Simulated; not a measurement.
Li3Sb:

```
Li Sb
1.0
     4.85262    0.00000    0.00000
    -2.42631    4.20249    0.00000
     0.00000    0.00000    5.31163
Li Sb
3 1
Direct
  0.00000 0.00000 0.50000
  0.33333 0.66667 0.00000
  0.66667 0.33333 0.00000
  0.00000 0.00000 0.00000
```

The cell was built by a generator and needn't be a form met in nature.

Base run:

- Program: an electronic-structure code
- Functional: PBE
- Potentials or basis: built-in PAW
- Cutoff: 420 eV (not typed: the program's choice for these potentials)
- k mesh: 5 × 5 × 4
- Occupations: fermi-dirac, width 0.05 eV
- Spin: no spin polarisation

Its results: band gap on the k mesh 1.13 eV, indirect (least direct gap 1.33 eV); pressure 0.0 GPa.

Task: The run is repeated on the same cell with these changes: functional from PBE to PBEsol; spin from no spin polarisation to spin-orbit coupling, no magnetisation; potential files from those of the base run to others of the same set. What comes out?

Result: Band gap on the k mesh 0.85 eV, indirect (least direct gap 1.04 eV); pressure -0.5 GPa.

Several settings changed at once, so the effect can't be laid on one alone.

Caveats: odd divisions of the mesh miss points on the zone boundary, where band edges often lie, so the gap on the mesh can be too wide (some runs); spin-orbit coupling is left out, which moves the levels of the heavy elements (some runs); the k mesh misses the band edges, so the gap on the mesh is wider than the one along the path (some runs); the PAW data sets come from PBE, with cores solved anew for the run's functional, which leaves a small shift of forces and pressure (some runs).

Wall-clock times with 4 atoms in the input: PBE single point, 0.83 s; PBEsol band structure with spin-orbit coupling, 27 s. They ran on 2 threads of Arm Neoverse V2. Launch command: `dft run input.yaml --threads 2 --pin off --max-ram 5632MiB --backend cpu --events-out ev --progress --plain --runs-dir out`. This isn't a like-for-like benchmark. The hosts were shared with other jobs. The program was a development build.
